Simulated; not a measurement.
Input

```yaml
crystal:
  lattice:
    - [3.1332266813, 0.0, 0.0]
    - [0.0, 3.1332266813, 0.0]
    - [0.0, 0.0, 3.1332266813]
  atoms:
    - { symbol: Cd, position: [0.0, 0.0, 0.0] }
hamiltonian:
  xc: blyp
  pseudopotentials:
    kind: paw
    paw:
      Cd: "pseudopotentials/Cd.paw"
basis:
  ecutwfc: 420
  fft_grid_basis: typed
kpoints:
  mp_grid: { grid: [16, 16, 16], shift: [0, 0, 0] }
magnetization:
  spin_polarized: false
scf:
  occupations: { method: fermi_dirac, width: 0.1 }
```

and its output:

```
Engine: dft, aarch64-unknown-linux-gnu
Pseudopotentials: kind: paw
Pseudopotential: Cd, paw, valence charge 20, recommended cutoff 420 eV (normal) 
Functional definition: BLYP
  parameter beta = 0.0042
  parameter a = 0.04918
  parameter b = 0.132
  parameter c = 0.2533
  parameter d = 0.349
  exchange = b88_x(beta = beta)
  correlation = lyp_c(a = a, b = b, c = c, d = d)
Crystal: 1 atoms, lattice volume = 30.759 Å³
Basis set: ecut = 420 eV, 619 PW (Γ), exchange–correlation on 48×48×48 points (8 copies of the dense FFT grid, shifted against one another)
Bands: 14, of which v1, the nominal top of the filled ones, is band 10 counted from 1 (9 counted from 0)
Symmetry: 48 space group operations
Space group: Pm-3m (ITA 221), of the structure as read, at distance tolerance 3.1e-5 Å
k-points: 165 of 4096
Non-local potential: Cd, projectors of the file, l = 0: 3, l = 1: 2, l = 2: 2, l = 3: 1
PAW form: soft (Blöchl's): semilocal exchange-correlation on the pseudo side does not see the compensation charge
PAW frozen core: Cd, regenerated for the run's functional, and the local potential with it (the file was generated under x = pbe(κ = 0.804, μ = 0.2195149727645171), c = pbe(β = 0.06672455060314922))
PAW one-centre angular grid: Cd, 590 points (default); XC on 64 Gauss nodes
Initial density: superposition of atomic densities (neutral atoms: chi_scale 0, normalization atom), corrected by the library's trained network
Initial wavefunctions: pseudopotential atomic-orbital guess
Functional: x = b88, c = lyp
SCF iter   1: F=—  HF=-8270.084978 eV  |F-HF|=—  |Δ(HF+E_count)|=         —  Δρ=4.45e-3  dr2=4.65e-3  ethr=1.77e-3  ⟨swp⟩=5.5  Hψ=11938  notcnv=0
SCF iter   2: F=—  HF=-8270.084972 eV  |F-HF|=—  |Δ(HF+E_count)|=   6.26e-6  Δρ=2.52e-3  dr2=2.32e-3  ethr=2.32e-5  ⟨swp⟩=1.4  Hψ=3912  notcnv=0
SCF iter   3: F=—  HF=-8270.085391 eV  |F-HF|=—  |Δ(HF+E_count)|=   4.19e-4  Δρ=1.91e-3  dr2=8.11e-4  ethr=1.16e-5  ⟨swp⟩=2.0  Hψ=3231  notcnv=0
SCF iter   4: F=—  HF=-8270.085141 eV  |F-HF|=—  |Δ(HF+E_count)|=   2.50e-4  Δρ=1.96e-4  dr2=6.42e-6  ethr=4.06e-6  ⟨swp⟩=2.8  Hψ=4459  notcnv=0
SCF iter   5: F=—  HF=-8270.085144 eV  |F-HF|=—  |Δ(HF+E_count)|=   3.06e-6  Δρ=1.23e-5  dr2=5.60e-8  ethr=3.21e-8  ⟨swp⟩=2.2  Hψ=3439  notcnv=0
SCF iter   6: F=-8270.085145 eV  HF=-8270.085145 eV  |F-HF|=1.49e-9  |Δ(HF+E_count)|=   1.22e-7  Δρ=1.70e-6  dr2=4.66e-10  ethr=2.80e-10  ⟨swp⟩=1.0  Hψ=5988  notcnv=0
SCF 1 converged in 6 iterations: F = -8270.085145 eV  dr2 = 4.66e-10
SCF converged after 6 iterations
Free energy (F): -8270.085145 eV
Harris-Foulkes:  -8270.085145 eV  (|F-HF|=1.49e-9)
Internal energy: -8270.072132 eV  (E = F + TS)
E sigma→0 (E₀):  -8270.078638 eV
Entropy (-TS):   -0.013012 eV (-13.012 meV/atom)
Fermi energy:    9.402218 eV
--- Per-component energies (eV) ---
  E_band       = -490.236420
  E_kinetic    = 505.131458
  E_local      = -3572.762986  (includes V_loc(G=0)·N_el)
  E_nonlocal   = 28.870912
  E_hartree    = 1651.001566
  E_xc         = -174.703129
  E_vxc        = -218.254997  (∫ρ·V_xc dr)
  E_paw        = -4099.766942  (= ΣΔE_a)
  E_vpaw       = -535.223066  (= ΣTr[D̂ρ^β])
  E_aug_tail   = 0.000013  (compensation charges beyond the density's cutoff)
  E_ewald      = -2607.923523
  E_core_change = 0.080499  (= ΣΔE_core)
  E_smearing   = -0.013012  (= −TS)
  E_closure    = 0.000000  (closes the sum)
  Σ components = -8270.085145   (vs F -8270.085145, Δ=0.00e0)
```

Timing: the run behind this took 1.4 s of wall time on 2 threads (processor not recorded). The program was a development build.
